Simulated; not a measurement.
**CaYbMnAs2, settings compared**

input.yaml:

```yaml
crystal:
  lattice:
    - [2.213373, 3.840494, -0.015961]
    - [-2.131119, 3.793004, -0.023389]
    - [0.012241, -0.037438, 7.179655]
  atoms:
    - { symbol: As, position: [0.355993, 0.331579, 0.225629] }
    - { symbol: As, position: [0.626942, 0.71119, 0.724581] }
    - { symbol: Mn, position: [0.312378, 0.289962, 0.599447], spin: 3.7 }
    - { symbol: Ca, position: [0.749018, 0.621008, 0.389463] }
    - { symbol: Yb, position: [0.943748, 0.019646, 0.034034] }
kpoints:
  mp_grid: { grid: [5, 5, 3], shift: [0.0, 0.5, 0.5] }
magnetization:
  spin_polarized: true
scf:
  occupations: { method: fermi_dirac }
hamiltonian:
  pseudopotentials: { kind: paw }
  xc: pbe
basis:
  ecutwfc: 420
output:
  forces: true
  stress: true
  eigenvalues: true
  write_density: true
  write_potential: true
  elf: true
  volumetric_format: npy
```

Launch command:

```bash
dft run input.yaml --threads 1 --pin off --max-ram 2560MiB --backend cpu --events-out ev --progress --plain --runs-dir out
```

Origin of the cell: a cell with a point defect, so it need not be a known compound.

The smearing width isn't typed, so it takes its default of 0.1 eV.

Output of this run (shortened):

```
Pseudopotentials: kind: paw
Pseudopotential: As, paw, valence charge 15, recommended cutoff 420 eV (normal), As.paw
Pseudopotential: Mn, paw, valence charge 15, recommended cutoff 420 eV (normal), Mn.paw
Pseudopotential: Ca, paw, valence charge 10, recommended cutoff 420 eV (normal), Ca.paw
Pseudopotential: Yb, paw, valence charge 24, recommended cutoff 420 eV (normal), Yb.paw
Functional definition: PBE
  exchange = pbe_x(kappa = kappa, mu = beta*pi^2/3)
  correlation = pbe_c(beta = beta)
Crystal: 5 atoms, lattice volume = 119.034 Å³
Basis set: ecut = 420 eV, 2313 PW (Γ), exchange–correlation on 60×60×96 points (8 copies of the dense FFT grid, shifted against one another)
Bands: 50, of which v1, the nominal top of the filled ones, is band 40 counted from 1 (39 counted from 0)
Symmetry: 1 space group operations
[… 12 lines left out …]
Initial density: superposition of atomic densities (chi_scale 0.1, normalization cell, long waves kept (reshape's long-wave potential 0.10 eV rms))
Starting moments: Σ|m| = 3.7 μB on 1 of 5 sites
Functional: x = pbe(κ = 0.804, μ = 0.219515), c = pbe(β = 0.066725)
SCF iter   1: F=—  HF=-29227.911680 eV  Δρ=4.12e-2  dr2=2.41e1  dr2_m=2.34e-1  M=4.165 μB ∫|m|=4.299 μB
SCF iter   2: F=—  HF=-29226.144056 eV  Δρ=2.76e-2  dr2=1.02e1  dr2_m=1.55e-1  M=4.380 μB ∫|m|=4.469 μB  defer=34
SCF iter   3: F=—  HF=-29225.077540 eV  Δρ=9.02e-3  dr2=1.88e0  dr2_m=9.51e-3  M=4.573 μB ∫|m|=4.660 μB  defer=53
SCF iter   4: F=—  HF=-29224.787477 eV  Δρ=6.64e-3  dr2=2.29e-1  dr2_m=4.20e-3  M=4.638 μB ∫|m|=4.721 μB  defer=79
SCF iter   5: F=—  HF=-29224.789200 eV  Δρ=4.22e-3  dr2=8.76e-2  dr2_m=2.81e-3  M=4.649 μB ∫|m|=4.735 μB  defer=89
[… 9 lines left out …]
SCF iter  15: F=—  HF=-29224.779410 eV  Δρ=1.48e-5  dr2=1.49e-6  dr2_m=8.38e-9  M=4.619 μB ∫|m|=4.692 μB  defer=86
SCF iter  16: F=—  HF=-29224.779410 eV  Δρ=1.06e-5  dr2=4.30e-7  dr2_m=3.76e-9  M=4.619 μB ∫|m|=4.692 μB  defer=86
SCF iter  17: F=—  HF=-29224.779410 eV  Δρ=5.15e-6  dr2=1.19e-7  dr2_m=2.98e-9  M=4.619 μB ∫|m|=4.692 μB  defer=86
SCF iter  18: F=—  HF=-29224.779410 eV  Δρ=1.91e-6  dr2=1.48e-8  dr2_m=5.02e-10  M=4.619 μB ∫|m|=4.692 μB  defer=86
SCF iter  19: F=-29224.779410 eV  HF=-29224.779410 eV  Δρ=1.02e-6  dr2=7.76e-9  dr2_m=3.44e-11  M=4.619 μB ∫|m|=4.692 μB
SCF 1 converged in 19 iterations: F = -29224.779410 eV  dr2 = 7.76e-9
SCF converged after 19 iterations
Magnetization: 4.6191 μB (41.8095 up, 37.1905 down)
Absolute magnetization: 4.6945 μB (∫|ρ↑−ρ↓|, with the PAW one-centre terms)
Spin contamination: 0.1682 ħ² per cell (⟨S²⟩ above its minimum at these occupations)
Per-site moments (μB) at R_I (Å): [(0.016307, 1.072613), (0.023167, 0.970555), (3.714664, 0.970555), (0.044693, 1.011900), (0.062821, 1.085264)]
Free energy (F): -29224.779410 eV
Harris-Foulkes:  -29224.779410 eV  (|F-HF|=8.38e-9)
Internal energy: -29224.625344 eV  (E = F + TS)
E sigma→0 (E₀):  -29224.702377 eV
Entropy (-TS):   -0.154066 eV (-30.813 meV/atom)
Fermi energy:    10.438006 eV
--- Per-component energies (eV) ---
  E_band       = -868.308241
  E_kinetic    = 1151.931568
  E_local      = -13031.422578  (includes V_loc(G=0)·N_el)
  E_nonlocal   = -480.483990
  E_hartree    = 5980.368140
  E_xc         = -575.634602
  E_vxc        = -682.528349  (∫ρ·V_xc dr)
  E_paw        = -13186.006802  (= ΣΔE_a)
  E_vpaw       = 213.460081  (= ΣTr[D̂ρ^β])
  E_aug_tail   = 0.000002  (compensation charges beyond the density's cutoff)
  E_ewald      = -9083.377082
  E_smearing   = -0.154066  (= −TS)
  Σ components = -29224.779410   (vs F -29224.779410, Δ=0.00e0)
--- Forces (eV/Å), atoms counted from 1 ---
  atom   1  As     0.069331    -0.267432     0.402246
  atom   2  As     0.820778    -0.843694     3.526550
  atom   3  Mn    -0.556456     1.415079     1.102646
  atom   4  Ca    -1.528941    -1.127713    -2.763665
  atom   5  Yb     1.195289     0.823758    -2.267829
  max |Σ_I F_I| component: 5.18e-5 eV/Å
--- Stress (GPa, compression-positive) ---
       10.143596       1.851345      -3.649751
        1.851344       1.399253      -2.063049
       -3.649751      -2.063049      13.045477
  P = ⅓ Tr σ = 8.1961 GPa (81.961 kbar)
```

The same input was run again with these changes:

1. `scf.occupations.method` fermi_dirac → methfessel_paxton; `scf.occupations.width` default → 0.05
2. `scf.n_extra_bands` default → 8
3. `basis.ecutwfc` 420 → "40.4 Ry"
4. `magnetization` { spin_polarized: true } → default; `crystal.atoms[0].spin` default → 2.0; `scf.max_iter` default → 60; typed moments: As1 2, Mn3 3.7

```csv
run,end,SCF iterations,P (GPa),max force component (eV/Å),moment (μB),ΔE(σ→0) (meV/atom)
base,converged,19,8.20,3.527,4.62,0
1,converged,30,8.30,3.534,4.82,-0.12
2,converged,19,8.20,3.527,4.62,0.00
3,converged,18,8.20,3.526,4.62,-1.10
4,input refused,0,–,–,–,–
```

Energies are compared only where functional, datasets, charge and starting cell are the same.

Caveats of the base run: f shells without a U or exact exchange are poorly placed; no spin-orbit coupling, though heavy elements are present; one start, so the magnetic state may not be the lowest; the k mesh is coarse if the cell is a metal.

The base run took 110 s of wall time on 1 CPU thread(s) of a shared host, from the program's own first density.
